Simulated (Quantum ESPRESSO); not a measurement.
# CuO (P6_3mc) in Quantum ESPRESSO: settings compared, part 2 of 2

Quantum ESPRESSO 7.5. Earlier steps stand in the parts before.

## 4. Single point, LDA, 12.35 Å³/atom

Contents of pw.in:

```
&CONTROL
  calculation = 'scf'
  prefix = 'pwscf'
  outdir = './tmp'
  pseudo_dir = './pseudo'
  tprnfor = .true.
  tstress = .true.
  disk_io = 'nowf'
/
&SYSTEM
  ibrav = 0
  nat = 4
  ntyp = 2
  ecutwfc = 56
  ecutrho = 448
  nbnd = 34
  occupations = 'smearing'
  smearing = 'fd'
  degauss = 0.00367493
/
&ELECTRONS
  conv_thr = 8d-10
  electron_maxstep = 120
  mixing_beta = 0.5
/
ATOMIC_SPECIES
Cu    63.5460 cu_lda_v1.2.uspp.F.UPF
O     15.9990 o_lda_v1.2.uspp.F.UPF
CELL_PARAMETERS angstrom
   3.2659564870    0.0000000000    0.0000000000
  -1.6329782385    2.8284012808    0.0000000000
   0.0000000000    0.0000000000    5.3488826646
ATOMIC_POSITIONS crystal
Cu     0.6666666667    0.3333333333    0.0000000000
Cu     0.3333333333    0.6666666667    0.5000000000
O      0.6666666667    0.3333333333    0.6252000000
O      0.3333333333    0.6666666667    0.1252000000
K_POINTS automatic
9 9 5 0 0 0
```

Run with:

```sh
$ OMP_NUM_THREADS=1 pw.x -in pw.in > pw.out
```

The run converged. Its results:

- Free energy: -11857.0600 eV
- Pressure: -18.3 GPa
- Largest force: 0.075 eV/Å
- Band gap on the k mesh: none (metal or under the smearing width)

Caveat: the run has no spin polarisation; semilocal functionals often make such compounds metallic where correlation or magnetic order opens a gap, which also shifts bond lengths.

## 5. Single point, LDA, 12.60 Å³/atom

Edit pw.in of step 4 so:

```diff
@@ -29,5 +29,5 @@
 CELL_PARAMETERS angstrom
-   3.2659564870    0.0000000000    0.0000000000
-  -1.6329782385    2.8284012808    0.0000000000
-   0.0000000000    0.0000000000    5.3488826646
+   3.2880244300    0.0000000000    0.0000000000
+  -1.6440122100    2.8475126800    0.0000000000
+   0.0000000000    0.0000000000    5.3850248600
 ATOMIC_POSITIONS crystal
```

Run with:

```sh
$ OMP_NUM_THREADS=1 pw.x -in pw.in > pw.out
```

The run converged. Its results:

| Item | Value |
| --- | --- |
| Free energy | -11856.9422 eV |
| Pressure | -19.9 GPa |
| Largest force | 0.067 eV/Å |
| Band gap on the k mesh | none (metal or under the smearing width) |

Caveat: the run has no spin polarisation; semilocal functionals often make such compounds metallic where correlation or magnetic order opens a gap, which also shifts bond lengths.

## 6. Single point, LDA, 12.86 Å³/atom

Edit pw.in of step 5 so:

```diff
@@ -29,5 +29,5 @@
 CELL_PARAMETERS angstrom
-   3.2880244300    0.0000000000    0.0000000000
-  -1.6440122100    2.8475126800    0.0000000000
-   0.0000000000    0.0000000000    5.3850248600
+   3.3098000608    0.0000000000    0.0000000000
+  -1.6549000254    2.8663709294    0.0000000000
+   0.0000000000    0.0000000000    5.4206883156
 ATOMIC_POSITIONS crystal
```

Potentials or basis: GBRV 1.5 LDA.

Run with:

```sh
$ OMP_NUM_THREADS=1 pw.x -in pw.in > pw.out
```

Results (log left out):

```
Free energy            : -11856.8149 eV
Pressure               : -21.3 GPa
Largest force          : 0.059 eV/Å
Band gap on the k mesh : none (metal or under the smearing width)
```

Caveat: the run has no spin polarisation; semilocal functionals often make such compounds metallic where correlation or magnetic order opens a gap, which also shifts bond lengths.

## 7. Single point, LDA, 13.11 Å³/atom

Edit pw.in of step 6 so:

```diff
@@ -29,5 +29,5 @@
 CELL_PARAMETERS angstrom
-   3.3098000608    0.0000000000    0.0000000000
-  -1.6549000254    2.8663709294    0.0000000000
-   0.0000000000    0.0000000000    5.4206883156
+   3.3312928712    0.0000000000    0.0000000000
+  -1.6656464306    2.8849842492    0.0000000000
+   0.0000000000    0.0000000000    5.4558885767
 ATOMIC_POSITIONS crystal
```

Run with:

```sh
$ OMP_NUM_THREADS=1 pw.x -in pw.in > pw.out
```

The run converged. Its results:

- Free energy: -11856.6794 eV
- Pressure: -22.5 GPa
- Largest force: 0.052 eV/Å
- Band gap on the k mesh: none (metal or under the smearing width)

Caveat: the run has no spin polarisation; semilocal functionals often make such compounds metallic where correlation or magnetic order opens a gap, which also shifts bond lengths.

## 8. Single point, LDA, 13.36 Å³/atom

Edit pw.in of step 7 so:

```diff
@@ -29,5 +29,5 @@
 CELL_PARAMETERS angstrom
-   3.3312928712    0.0000000000    0.0000000000
-  -1.6656464306    2.8849842492    0.0000000000
-   0.0000000000    0.0000000000    5.4558885767
+   3.3525118693    0.0000000000    0.0000000000
+  -1.6762559295    2.9033604405    0.0000000000
+   0.0000000000    0.0000000000    5.4906403963
 ATOMIC_POSITIONS crystal
```

Run with:

```sh
$ OMP_NUM_THREADS=1 pw.x -in pw.in > pw.out
```

It converged, with:

| Item | Value |
| --- | --- |
| Free energy | -11856.5367 eV |
| Pressure | -23.5 GPa |
| Largest force | 0.045 eV/Å |
| Band gap on the k mesh | none (metal or under the smearing width) |

Caveat: the run has no spin polarisation; semilocal functionals often make such compounds metallic where correlation or magnetic order opens a gap, which also shifts bond lengths.

## 9. Equation of state, LDA

Potentials or basis: GBRV 1.5 LDA.

This step only gathers the single runs of the series.

What came out:

- Equilibrium volume: 10.72 Å³/atom (rough: see the caveat)
- Bulk modulus at fixed shape and positions: 175 GPa (rough)

Energy against volume, from the lowest point:
```
volume (Å³/atom)  energy (meV/atom)
          11.848               0.00
          12.100              23.62
          12.352              50.36
          12.605              79.79
          12.857             111.63
          13.109             145.50
          13.361             181.16
```

Caveat: the minimum lies near or beyond the end of the volumes run; the cell was scaled at fixed shape and fractional positions, which overstates the stiffness of a crystal with free parameters, most of all of layers and chains; the run has no spin polarisation.

## 10. Band structure, r2SCAN

Contents of pw.in:

```
&CONTROL
  calculation = 'scf'
  prefix = 'pwscf'
  outdir = './tmp'
  pseudo_dir = './pseudo'
  tprnfor = .true.
  tstress = .true.
  disk_io = 'low'
/
&SYSTEM
  ibrav = 0
  celldm(1) = 8
  nat = 4
  ntyp = 2
  ecutwfc = 88
  nbnd = 34
  input_dft = 'r2scan'
  occupations = 'smearing'
  smearing = 'fd'
  degauss = 0.00367493
  nosym = .true.
/
&ELECTRONS
  conv_thr = 1d-08
  electron_maxstep = 120
  mixing_beta = 0.5
/
ATOMIC_SPECIES
Cu    63.5460 Cu_ONCV_PBE-1.2.upf
O     15.9990 O_ONCV_PBE-1.2.upf
CELL_PARAMETERS alat
  0.7766832079723   0.0000000000000   0.0000000000000
 -0.3883416028051   0.6726273876999   0.0000000000000
  0.0000000000000   0.0000000000000   1.2720277699627
ATOMIC_POSITIONS crystal
Cu     0.6666666667    0.3333333333    0.0000000000
Cu     0.3333333333    0.6666666667    0.5000000000
O      0.6666666667    0.3333333333    0.6252000000
O      0.3333333333    0.6666666667    0.1252000000
K_POINTS automatic
7 7 4 0 0 0
```

Contents of bands.in:

```
&CONTROL
  calculation = 'bands'
  prefix = 'pwscf'
  outdir = './tmp'
  pseudo_dir = './pseudo'
  disk_io = 'low'
  verbosity = 'high'
/
&SYSTEM
  ibrav = 0
  celldm(1) = 8
  nat = 4
  ntyp = 2
  ecutwfc = 88
  nbnd = 34
  input_dft = 'r2scan'
  occupations = 'smearing'
  smearing = 'fd'
  degauss = 0.00367493
  nosym = .true.
/
&ELECTRONS
  conv_thr = 1d-08
  electron_maxstep = 120
  mixing_beta = 0.5
  diago_full_acc = .true.
  startingwfc = 'random'
/
ATOMIC_SPECIES
Cu    63.5460 Cu_ONCV_PBE-1.2.upf
O     15.9990 O_ONCV_PBE-1.2.upf
CELL_PARAMETERS alat
  0.7766832079723   0.0000000000000   0.0000000000000
 -0.3883416028051   0.6726273876999   0.0000000000000
  0.0000000000000   0.0000000000000   1.2720277699627
ATOMIC_POSITIONS crystal
Cu     0.6666666667    0.3333333333    0.0000000000
Cu     0.3333333333    0.6666666667    0.5000000000
O      0.6666666667    0.3333333333    0.6252000000
O      0.3333333333    0.6666666667    0.1252000000
K_POINTS crystal
60
 0.0000000000  0.0000000000  0.0000000000 1
 0.0625000000  0.0000000000  0.0000000000 1
 0.1250000000  0.0000000000  0.0000000000 1
 0.1875000000  0.0000000000  0.0000000000 1
 0.2500000000  0.0000000000  0.0000000000 1
 0.3125000000  0.0000000000  0.0000000000 1
 0.3750000000  0.0000000000  0.0000000000 1
 0.4375000000  0.0000000000  0.0000000000 1
 0.5000000000  0.0000000000  0.0000000000 1
 0.4583333333  0.0833333333  0.0000000000 1
 0.4166666667  0.1666666667  0.0000000000 1
 0.3750000000  0.2500000000  0.0000000000 1
 0.3333333333  0.3333333333  0.0000000000 1
 0.2962962963  0.2962962963  0.0000000000 1
 0.2592592593  0.2592592593  0.0000000000 1
 0.2222222222  0.2222222222  0.0000000000 1
 0.1851851852  0.1851851852  0.0000000000 1
 0.1481481481  0.1481481481  0.0000000000 1
 0.1111111111  0.1111111111  0.0000000000 1
 0.0740740741  0.0740740741  0.0000000000 1
 0.0370370370  0.0370370370  0.0000000000 1
 0.0000000000  0.0000000000  0.0000000000 1
 0.0000000000  0.0000000000  0.1250000000 1
 0.0000000000  0.0000000000  0.2500000000 1
 0.0000000000  0.0000000000  0.3750000000 1
 0.0000000000  0.0000000000  0.5000000000 1
 0.0625000000  0.0000000000  0.5000000000 1
 0.1250000000  0.0000000000  0.5000000000 1
 0.1875000000  0.0000000000  0.5000000000 1
 0.2500000000  0.0000000000  0.5000000000 1
 0.3125000000  0.0000000000  0.5000000000 1
 0.3750000000  0.0000000000  0.5000000000 1
 0.4375000000  0.0000000000  0.5000000000 1
 0.5000000000  0.0000000000  0.5000000000 1
 0.4666666667  0.0666666667  0.5000000000 1
 0.4333333333  0.1333333333  0.5000000000 1
 0.4000000000  0.2000000000  0.5000000000 1
 0.3666666667  0.2666666667  0.5000000000 1
 0.3333333333  0.3333333333  0.5000000000 1
 0.3000000000  0.3000000000  0.5000000000 1
 0.2666666667  0.2666666667  0.5000000000 1
 0.2333333333  0.2333333333  0.5000000000 1
 0.2000000000  0.2000000000  0.5000000000 1
 0.1666666667  0.1666666667  0.5000000000 1
 0.1333333333  0.1333333333  0.5000000000 1
 0.1000000000  0.1000000000  0.5000000000 1
 0.0666666667  0.0666666667  0.5000000000 1
 0.0333333333  0.0333333333  0.5000000000 1
 0.0000000000  0.0000000000  0.5000000000 1
 0.5000000000  0.0000000000  0.5000000000 1
 0.5000000000  0.0000000000  0.4000000000 1
 0.5000000000  0.0000000000  0.3000000000 1
 0.5000000000  0.0000000000  0.2000000000 1
 0.5000000000  0.0000000000  0.1000000000 1
 0.5000000000  0.0000000000  0.0000000000 1
 0.3333333333  0.3333333333  0.0000000000 1
 0.3333333333  0.3333333333  0.1250000000 1
 0.3333333333  0.3333333333  0.2500000000 1
 0.3333333333  0.3333333333  0.3750000000 1
 0.3333333333  0.3333333333  0.5000000000 1
```

Potentials or basis: SG15 PBE 1.2.

Run with:

```sh
$ OMP_NUM_THREADS=1 pw.x -in pw.in > pw.out
$ OMP_NUM_THREADS=1 pw.x -in bands.in > bands.out
```

Results (log left out):

```yaml
Free_energy: -10805.9753 eV
Pressure: -14.1 GPa
Largest_force: 0.056 eV/Å
Band_gap_on_the_k_mesh: none (metal or under the smearing width)
```

Forces in eV/Å, atoms in the order of the input:
```
Cu   0.000  0.000 -0.056
Cu   0.000  0.000 -0.056
O    0.000  0.000  0.056
O    0.000  0.000  0.056
```

Stress tensor (GPa, compression positive):
```
-14.35   0.00   0.00
  0.00 -14.35   0.00
  0.00   0.00 -13.58
```

Levels at the corners of the path, in eV from the Fermi level:
```csv
point,band 24,band 25,band 26,band 27,band 28,band 29
Γ,0.65,0.76,0.76,1.35,6.29,8.32
M,-1.06,-0.18,0.02,6.57,7.36,8.32
K,-0.62,-0.62,-0.59,8.47,8.51,8.51
Γ,0.65,0.76,0.76,1.35,6.29,8.32
A,0.39,0.39,0.39,3.81,3.81,10.99
L,-0.48,-0.45,-0.45,6.56,6.56,9.00
H,-1.11,-0.41,-0.41,8.51,8.51,9.01
A,0.39,0.39,0.39,3.81,3.81,10.99
L,-0.48,-0.45,-0.45,6.56,6.56,9.00
M,-1.06,-0.18,0.02,6.57,7.36,8.32
K,-0.62,-0.62,-0.59,8.47,8.51,8.51
H,-1.11,-0.41,-0.41,8.51,8.51,9.01
```

Caveat: the k mesh is coarse; the potentials were made for another functional, which shifts forces and pressure; the run has no spin polarisation; semilocal functionals often make such compounds metallic where correlation or magnetic order opens a gap, which also shifts bond lengths. With open d or f shells a metallic result of r2SCAN can be an artefact of self-interaction; +U or a hybrid may open a gap.
